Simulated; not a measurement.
An input:

```yaml
crystal:
  lattice:
    - [0.0, 2.9075463163, 2.9075463163]
    - [2.9075463163, 0.0, 2.9075463163]
    - [2.9075463163, 2.9075463163, 0.0]
  atoms:
    - { symbol: Pt, position: [0.125, 0.125, 0.125] }
    - { symbol: Pt, position: [0.875, 0.875, 0.875] }
hamiltonian:
  xc: revpbe
  pseudopotentials:
    kind: paw
    paw:
      Pt: "pseudopotentials/Pt.paw"
basis:
  ecutwfc: 420
  fft_grid_basis: typed
kpoints:
  mp_grid: { grid: [15, 15, 15], shift: [0, 0, 0] }
magnetization:
  spin_polarized: false
scf:
  occupations: { method: fermi_dirac, width: 0.1 }
output:
  write_density: true
  write_potential: true
  elf: true
  volumetric_format: npy
```

and its output:

```
Engine: dft, aarch64-unknown-linux-gnu
Pseudopotentials: kind: paw
Pseudopotential: Pt, paw, valence charge 18, recommended cutoff 420 eV (normal) 
Functional definition: revPBE
  parameter kappa = 1.245
  parameter beta = 0.06672455060314922
  exchange = pbe_x(kappa = kappa, mu = beta*pi^2/3)
  correlation = pbe_c(beta = beta)
Crystal: 2 atoms, lattice volume = 49.160 Å³
Basis set: ecut = 420 eV, 941 PW (Γ)
Bands: 22, of which v1, the nominal top of the filled ones, is band 18 counted from 1 (17 counted from 0)
Symmetry: 48 space group operations
Space group: Fd-3m (ITA 227), of the structure as read, at distance tolerance 3.7e-5 Å
k-points: 120 of 3375
Non-local potential: Pt, projectors of the file, l = 0: 3, l = 1: 2, l = 2: 2, l = 3: 1
PAW form: soft (Blöchl's): semilocal exchange-correlation on the pseudo side does not see the compensation charge
PAW frozen core: Pt, regenerated for the run's functional, and the local potential with it (the file was generated under x = pbe(κ = 0.804, μ = 0.2195149727645171), c = pbe(β = 0.06672455060314922))
PAW one-centre angular grid: Pt, 590 points (default); XC on 64 Gauss nodes
Initial density: superposition of atomic densities (neutral atoms: chi_scale 0, normalization atom), corrected by the library's trained network
Initial wavefunctions: pseudopotential atomic-orbital guess
Functional: x = revpbe(κ = 1.245, μ = 0.2195149727645171), c = pbe(β = 0.06672455060314922)
SCF iter   1: F=—  HF=-25063.710097 eV  |F-HF|=—  |Δ(HF+E_count)|=         —  Δρ=4.25e-3  dr2=2.85e-3  ethr=1.77e-3  ⟨swp⟩=5.4  Hψ=10972  notcnv=0
SCF iter   2: F=—  HF=-25063.713785 eV  |F-HF|=—  |Δ(HF+E_count)|=   3.69e-3  Δρ=1.02e-3  dr2=3.43e-4  ethr=7.92e-6  ⟨swp⟩=2.8  Hψ=6358  notcnv=0
SCF iter   3: F=—  HF=-25063.713864 eV  |F-HF|=—  |Δ(HF+E_count)|=   7.91e-5  Δρ=3.83e-4  dr2=8.07e-5  ethr=9.53e-7  ⟨swp⟩=2.0  Hψ=4639  notcnv=0
SCF iter   4: F=—  HF=-25063.713861 eV  |F-HF|=—  |Δ(HF+E_count)|=   3.35e-6  Δρ=1.21e-4  dr2=5.49e-6  ethr=2.24e-7  ⟨swp⟩=2.0  Hψ=3736  notcnv=0
SCF iter   5: F=—  HF=-25063.713863 eV  |F-HF|=—  |Δ(HF+E_count)|=   2.10e-6  Δρ=2.75e-5  dr2=3.10e-7  ethr=1.53e-8  ⟨swp⟩=2.0  Hψ=3863  notcnv=0
SCF iter   6: F=-25063.713863 eV  HF=-25063.713863 eV  |F-HF|=2.11e-9  |Δ(HF+E_count)|=   1.08e-7  Δρ=2.93e-6  dr2=4.12e-9  ethr=2.78e-10  ⟨swp⟩=3.8  Hψ=7303  notcnv=0
SCF 1 converged in 6 iterations: F = -25063.713863 eV  dr2 = 4.12e-9
SCF converged after 6 iterations
Free energy (F): -25063.713863 eV
Harris-Foulkes:  -25063.713863 eV  (|F-HF|=2.11e-9)
Internal energy: -25063.553832 eV  (E = F + TS)
E sigma→0 (E₀):  -25063.633847 eV
Entropy (-TS):   -0.160031 eV (-80.015 meV/atom)
Fermi energy:    12.324441 eV
--- Per-component energies (eV) ---
  E_band       = -640.782361
  E_kinetic    = 1271.855950
  E_local      = -4795.260571  (includes V_loc(G=0)·N_el)
  E_nonlocal   = 399.969026
  E_hartree    = 1830.838826
  E_xc         = -520.709899
  E_vxc        = -600.791136  (∫ρ·V_xc dr)
  E_paw        = -18928.331848  (= ΣΔE_a)
  E_vpaw       = -578.228483  (= ΣTr[D̂ρ^β])
  E_aug_tail   = 0.000422  (compensation charges beyond the density's cutoff)
  E_ewald      = -4321.861712
  E_core_change = -0.054026  (= ΣΔE_core)
  E_smearing   = -0.160031  (= −TS)
  E_closure    = -0.000000  (closes the sum)
  Σ components = -25063.713863   (vs F -25063.713863, Δ=0.00e0)
--- Band table (eV; the first three rows and the last of 120) ---
  k-point 0: bands = ["-85.9838", "-85.8990", "-40.3566", "-40.3566", "-40.3566", "-39.9995", "-39.9995", "-39.9995", "5.5240", "8.0236", "8.0236", "8.1593", "8.1593", "8.1593", "10.5523", "10.5523", "10.5523", "12.2210", "12.2210", "22.6769", "22.8858", "23.6991"]
  k-point 1: bands = ["-85.9831", "-85.8996", "-40.3581", "-40.3581", "-40.3557", "-40.0006", "-39.9980", "-39.9980", "5.5882", "7.9454", "7.9454", "8.1532", "8.2593", "8.2593", "10.5199", "10.5436", "10.5436", "12.2206", "12.2206", "21.8206", "22.7155", "23.2529"]
  k-point 2: bands = ["-85.9811", "-85.9017", "-40.3623", "-40.3623", "-40.3531", "-40.0035", "-39.9937", "-39.9937", "5.7754", "7.8585", "7.8585", "8.1365", "8.4025", "8.4025", "10.4370", "10.5287", "10.5287", "12.2158", "12.2158", "20.1455", "22.5335", "22.5481"]
  k-point 119: bands = ["-85.9444", "-85.9384", "-40.4243", "-40.4191", "-40.1974", "-40.1623", "-39.9366", "-39.9317", "7.4542", "7.5094", "8.0753", "8.1150", "9.2355", "9.5439", "9.6243", "9.8033", "12.4670", "12.5252", "13.2556", "13.5234", "15.1450", "15.8883"]
```

Cost: the run behind this (2 atoms in its input) took 3 s on 2 threads of Arm Neoverse V1. The host was shared, so the time is rough. The program was a development build.
